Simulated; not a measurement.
## What a trial cell of CsCu₂ relaxes into

All numbers below come from an electronic-structure code, DFT PBE, scalar-relativistic, plane waves, PAW. Cutoff 420 eV, Γ-centred k mesh, Gaussian smearing, no spin polarisation in the final step.

CsCu₂ was placed on the sites of a reported MgGa2 cell (P6_3/mmc, No. 194), with Cs in place of Mg, Cu in place of Ga, at a guessed volume.

```xyz
6
Lattice="4.7340 0.0000 0.0000 -2.3670 4.0997 0.0000 0.0000 0.0000 7.6105" Properties=species:S:1:pos:R:3 pbc="T T T"
Cs    0.0000    0.0000    1.9026
Cs    0.0000    0.0000    5.7079
Cu    0.0000    2.7332    3.4247
Cu    2.3670    1.3666    7.2300
Cu    0.0000    2.7332    0.3805
Cu    2.3670    1.3666    4.1858
```

Steps on the 6×6×2 mesh (6 atoms). 12 of 17 steps are shown, and the free energy counts from the last. Trial steps that were taken back and renewals of the plane-wave basis can be among the rows.

| step | ΔF (meV/atom) | V (Å³/atom) | P (GPa) | largest force component (eV/Å) |
| --- | --- | --- | --- | --- |
| 1 | 385.3 | 24.62 | 3.76 | 0.492 |
| 2 | 310.2 | 27.08 | 0.94 | 0.500 |
| 4 | 181.6 | 28.84 | -0.68 | 0.057 |
| 5 | 132.5 | 27.93 | -0.54 | 0.012 |
| 7 | 107.1 | 26.08 | 0.56 | 0.002 |
| 8 | 106.5 | 26.45 | -0.12 | 0.000 |
| 10 | 53.8 | 26.66 | 1.71 | 0.000 |
| 11 | 33.3 | 27.24 | 1.16 | 0.002 |
| 13 | 4.5 | 28.26 | 0.22 | 0.002 |
| 14 | 4.0 | 28.47 | 0.01 | 0.000 |
| 16 | 0.0 | 28.68 | 0.09 | 0.000 |
| 17 | 0.0 | 28.68 | 0.09 | 0.000 |

A final relaxation ran on a 12×12×8 mesh. The relaxed crystal, P6/mmm (No. 191):

```
Cs Cu
1.0
     4.25716    0.00000    0.00000
    -2.12858    3.68681    0.00000
     0.00000    0.00000    5.51194
Cs Cu
1 2
Direct
  0.00000 0.00000 0.50000
  0.33333 0.66667 0.00000
  0.66667 0.33333 0.00000
```

- Volume per atom: 28.84 Å³
- Density: 4.99 g/cm³
- Energy over the elements: 0.41 eV/atom
- Gap on the 12×12×8 mesh: 0 eV (a metal)

Formation energies are uncorrected and refer to the elements' standard structures at the same level.

The final run used a 12×12×8 mesh on its 3-atom cell and 0.10 eV smearing. For metals, differences of a few meV/atom aren't resolved.

Symmetry constrained the relaxation, so the result can be a saddle point.

Cost: 3 runs of about 3.6 core-minutes in all, on Arm Neoverse V2 (shared hosts).